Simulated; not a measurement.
## What a trial cell of RuC₃ relaxes into

Level of theory: DFT PBE, scalar-relativistic, plane waves, PAW.

The start puts RuC₃ on the A15 structure type (Pm-3n, No. 223), with Ru in place of Si, C in place of Cr, at a guessed volume.

Input of the last, converged step (default PAW datasets):

```yaml
crystal:
  lattice:
    - [4.0279433937, 0.0, 0.0]
    - [0.0, 4.0279433937, 0.0]
    - [0.0, 0.0, 4.0279433937]
  atoms:
    - { symbol: Ru, position: [0.0, 0.0, 0.0] }
    - { symbol: Ru, position: [0.5, 0.5, 0.5] }
    - { symbol: C, position: [0.0, 0.5, 0.25] }
    - { symbol: C, position: [0.0, 0.5, 0.75] }
    - { symbol: C, position: [0.25, 0.0, 0.5] }
    - { symbol: C, position: [0.75, 0.0, 0.5] }
    - { symbol: C, position: [0.5, 0.75, 0.0] }
    - { symbol: C, position: [0.5, 0.25, 0.0] }
basis:
  ecutwfc: 420
kpoints:
  mp_grid: { grid: [10, 10, 10] }
hamiltonian:
  xc: pbe
scf:
  occupations: { method: gaussian, width: 0.1 }
output:
  forces: true
  stress: true
  eigenvalues: true
relax:
  adjacent_minimum: "off"
  f_tol: 0.01
  max_steps: 80
  cell: { stress_tol: 0.05 }
```

Launched as:

```bash
dft run input.yaml --threads 1 --pin off --max-ram 2560MiB --backend cpu --events-out ev --progress --plain --runs-dir out
```

Time: 15 s on 1 thread of Intel(R) Xeon(R) 6975P-C (Granite Rapids) (shared host), peak memory 0.43 GiB.

The program printed at the end:

```
SCF converged after 8 iterations
Free energy (F): -13243.567848 eV
Harris-Foulkes:  -13243.567848 eV  (|F-HF|=1.82e-12)
Internal energy: -13243.547636 eV  (E = F + TS)
E sigma→0 (E₀):  -13243.557742 eV
Entropy (-TS):   -0.020211 eV (-2.526 meV/atom)
Fermi energy:    17.135163 eV
--- Per-component energies (eV) ---
  E_band       = -108.750277
  E_kinetic    = 1518.510249
  E_local      = -3356.740328  (includes V_loc(G=0)·N_el)
  E_nonlocal   = 850.897522
  E_hartree    = 1087.984602
  E_xc         = -662.994445
  E_vxc        = -827.653813  (∫ρ·V_xc dr)
  E_paw        = -7506.754899  (= ΣΔE_a)
  E_vpaw       = -469.732887  (= ΣTr[D̂ρ^β])
  E_aug_tail   = -0.000222  (compensation charges beyond the density's cutoff)
  E_ewald      = -5174.450115
  E_smearing   = -0.020211  (= −TS)
  E_closure    = 0.000000  (closes the sum)
  Σ components = -13243.567848   (vs F -13243.567848, Δ=0.00e0)
--- Forces (eV/Å), atoms counted from 1 ---
  atom   1  Ru     0.00000000     0.00000000     0.00000000
  atom   2  Ru     0.00000000     0.00000000     0.00000000
  atom   3  C      0.00000000     0.00000000     0.00000000
  atom   4  C      0.00000000     0.00000000     0.00000000
  atom   5  C      0.00000000     0.00000000     0.00000000
  atom   6  C      0.00000000     0.00000000     0.00000000
  atom   7  C      0.00000000     0.00000000     0.00000000
  atom   8  C      0.00000000     0.00000000     0.00000000
  max |Σ_I F_I| component: 2.04e-16 eV/Å
--- Stress (GPa, compression-positive) ---
       -0.006229       0.000000       0.000000
        0.000000      -0.006229       0.000000
        0.000000       0.000000      -0.006229
  P = ⅓ Tr σ = -0.0062 GPa (-0.062 kbar)
--- Relaxed structure (3 steps of the walk, 3 accepted, 1 SCFs on fresh bases) ---
  F+E_penalty+E_count = -13243.56784755 eV   max|allowed force component| = 3.308e-16 eV/Å   (the final SCF, on the basis selected at the relaxed cell)
  cell:  # Å, volume = 65.1747 Å³
    - [4.024325, 0.000000, 0.0]
    - [0.000000, 4.024325, 0.0]
    - [0.0, 0.0, 4.024325]
  atoms:
    - { symbol: Ru, position: [0.000000, 0.000000, 0.000000] }
    - { symbol: Ru, position: [0.500000, 0.500000, 0.500000] }
    - { symbol: C, position: [0.000000, 0.500000, 0.250000] }
    - { symbol: C, position: [0.000000, 0.500000, 0.75] }
    - { symbol: C, position: [0.250000, 0.000000, 0.500000] }
    - { symbol: C, position: [0.75, 0.000000, 0.500000] }
    - { symbol: C, position: [0.500000, 0.75, 0.000000] }
    - { symbol: C, position: [0.500000, 0.250000, 0.000000] }
```

Total energies depend on the potentials used, so only differences within one code and one set of settings carry meaning.

The result has space group Pm-3n (No. 223). Around Ru lie 12 C at 2.25 Å; C is coordinated by 2 C at 2.01 Å, 4 Ru at 2.25 Å and 8 C at 2.46 Å.

Against the elements it lies at 2.44 eV/atom. The zero of energy is the elements' standard structures at the same level; no fitted shifts are applied.

For metals, differences of a few meV/atom aren't resolved.

A structure relaxed within its symmetry needn't be a true minimum.